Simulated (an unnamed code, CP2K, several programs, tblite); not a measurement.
## In4Bi3N (ordering on zincblende): methods side by side

In4Bi3N, ordered on the zincblende lattice (P-43m) with 8 atoms a cell, relaxed with r2SCAN in the unnamed code, was computed with several methods. Space group P-43m (No. 215), cubic; a = 6.308 Å in the conventional setting, 31.38 Å³ an atom. N is surrounded by 4 In at 2.25 Å; In is surrounded by 1 N at 2.25 Å and 3 Bi at 2.93 Å; Bi is surrounded by 4 In at 2.93 Å. No spin polarisation. The prototype was imposed, so other structures may be more stable.

```
N In Bi
1.0
     6.30843    0.00000    0.00000
     0.00000    6.30843    0.00000
     0.00000    0.00000    6.30843
N In Bi
1 4 3
Direct
  0.00000 0.00000 0.00000
  0.79417 0.79417 0.79417
  0.20583 0.20583 0.79417
  0.20583 0.79417 0.20583
  0.79417 0.20583 0.20583
  0.50000 0.50000 0.00000
  0.50000 0.00000 0.50000
  0.00000 0.50000 0.50000
```

Gaps and times are for a single point on this cell; volume and bulk modulus come from each method's own relaxation or energy curve at fixed shape, which is too stiff where a cell has free coordinates or axes. Times are rough, from shared hosts (Arm Neoverse V2), and each method has its own mesh and cell size. A double dagger marks a value from a curve with shape and coordinates held. GFN2-xTB (tblite) treats a cluster of cells at its zone centre, which samples few k points: where these miss a band edge, the gap comes out too large for that reason alone. Gaps from k meshes are read at a limited set of points (mesh, symmetry points, PBE's band edges), so each method's own least gap may be somewhat smaller. xTB and the PM methods were fitted mostly to molecules, and can miss a solid's gap by electronvolts. Minimal bases can be far off for gaps. d marks a direct gap, i an indirect one (no mark: not told apart), a dash a value that wasn't computed or didn't pass its checks.

```
                          method              kind      gap (eV)  own volume (Å³/atom)  bulk modulus (GPa)  atoms computed  processor time
               GFN2-xTB (tblite)     tight binding          0.02                31.16‡                 44‡              64               –
light PBE (260 eV, its own mesh)  light plane-wave  overlap 0.48                     –                   –               8           4.9 s
                             PBE         semilocal  overlap 0.44                 32.64                 40‡               8            18 s
                  PBE/SZV (CP2K)       small basis  overlap 0.15                33.89‡                 39‡               8               –
                          r2SCAN         semilocal  overlap 0.34                 31.38                 47‡               8            35 s
                 PBE/DZVP (CP2K)       small basis  overlap 0.44                32.95‡                 40‡               8               –
```

Volumes against r2SCAN's: PBE +4.0 %.

Runs without a result: GFN1-xTB (tblite) (single point), PM7 (MOPAC) (single point, out of time).

With PBE and r2SCAN the bands overlap or touch, or nearly. Semilocal functionals can close a real gap, so this doesn't show a metal; small gaps of other methods may in turn close between the points read or with spin-orbit coupling, and the solid may be a semimetal.

Spin-orbit coupling is left out; in compounds of Pb, Bi, Tl or Hg it can lower a gap by up to about 1 eV, split its edges or invert the bands.
